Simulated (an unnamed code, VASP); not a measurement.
## Two plane-wave programs on Ni

```
Ni
1.0
     2.49176    0.00000    0.00000
    -1.24588    2.15792    0.00000
     0.00000    0.00000    4.06904
Ni
2
Cartesian
  0.0000 1.4386 1.0173
  1.2459 0.7193 3.0518
```

The cell was built by a generator and needn't be a form met in nature.

Alike in both runs: task relaxation of cell and atoms; functional PBEsol; k mesh 14 × 14 × 8; occupations fermi-dirac, width 0.1 eV; no spin polarisation.

```csv
,VASP,unnamed code
version,VASP 6.6.1,unnamed code
potentials or method,"VASP PAW PBE potentials, release 64 (Ni)","plane waves (420 eV) with PAW, scalar-relativistic"
plane-wave cutoff (eV),600,420
valence electrons in the cell,20,36
```

The unnamed code gave:

- relaxed volume (Å³/atom): 10.39
- relaxed cell length with the largest relative difference (Å): 4.018
- energy change over the relaxation (meV/atom): -19

What did VASP give for the same quantities?

Relaxed volume (Å³/atom): 10.38; relaxed cell length with the largest relative difference (Å): 4.016; energy change over the relaxation (meV/atom): -19.

The two sets of potentials don't hold the same shells in valence. The unnamed code warned: «pseudo_functional_mismatch».

Caveats: the PAW data sets were made with another functional, which shifts forces and pressure a little (VASP); the run has no spin polarisation. Spin polarisation is off, so any magnetic state and its effect on volume and gap are missing.
